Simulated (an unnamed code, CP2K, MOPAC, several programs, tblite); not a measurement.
Energy against volume for ZnO (wurtzite), at fixed shape and fractional coordinates, computed by several methods (PBE and r2SCAN, where shown, with plane waves in the unnamed code); the cell shown is that of r2SCAN. With free coordinates or axes held, a curve is too stiff, and on another method's shape its minimum isn't the method's own volume. It is hexagonal, P6_3mc (No. 186); a = 3.235 Å, c = 5.211 Å in the conventional setting, 11.81 Å³ an atom. Around Zn lie 4 O at 1.97–1.98 Å; around O lie 4 Zn at 1.97–1.98 Å. The values are computed, spin-unpolarised, and not measurements. Energies count from each curve's lowest point; fits are third-order Birch-Murnaghan.

Space group P6_3mc (No. 186). a = 3.235 Å, b = 3.235 Å, c = 5.211 Å, α = 90.00°, β = 90.00°, γ = 120.00°

| atom | site | symmetry | x | y | z |
| --- | --- | --- | --- | --- | --- |
| Zn | 2b | 3m. | 0.3333 | 0.6667 | 0.9977 |
| O | 2b | 3m. | 0.3333 | 0.6667 | 0.3773 |

PBE/SZV (CP2K), on the shape of the cell shown:
```
V (Å³/atom)  E (meV/atom)
     10.392        267.08
     11.101        117.70
     11.809         34.65
     12.518          0.00
     13.227          0.59
```
V₀ = 12.85 Å³ an atom and B₀ = 124 GPa.

r2SCAN, on the shape of its own relaxed cell:
```csv
V (Å³/atom),E (meV/atom)
11.101,22.24
11.455,5.25
11.809,0.00
12.164,4.72
12.518,17.94
```
V₀ = 11.81 Å³ an atom and B₀ = 150 GPa.

GFN2-xTB (tblite), on the shape of the cell shown, as a cluster of 72 atoms at the zone centre:

| V (Å³/atom) | E (meV/atom) |
| --- | --- |
| 10.392 | 0.00 |
| 11.101 | 16.15 |
| 11.809 | 49.87 |
| 12.518 | 96.77 |
| 13.227 | 152.98 |

This method gives a far smaller gap than DFT, or none.
The lowest point is an end point, so the minimum isn't bracketed.

light PBE (260 eV, its own mesh), on the shape of the cell shown:
```csv
V (Å³/atom),E (meV/atom)
10.865,116.97
11.337,48.89
11.809,14.00
12.282,9.12
12.754,0.00
13.227,30.57
```
The points scatter about a smooth fit, as a low cutoff and a light mesh can make them, so no fit is quoted.

PM7 (MOPAC), on the shape of the cell shown, as a cluster of 72 atoms at the zone centre:
```tsv
V (Å³/atom)	E (meV/atom)
10.392	298.45
11.101	94.86
11.809	9.79
12.518	0.00
13.227	43.14
```
The points scatter about a smooth fit, so no fit is quoted.

Wall-clock times, where recorded: PBE single point in the unnamed code (6 runs, 4 atoms), 0.56 to 0.77 s each on 2 threads; r2SCAN single point in the unnamed code (5 runs, 4 atoms), 4 to 5 s each on 2 threads. They ran on Intel Xeon Platinum 8488C (Sapphire Rapids). The hosts were shared, and the unnamed code was a development build.
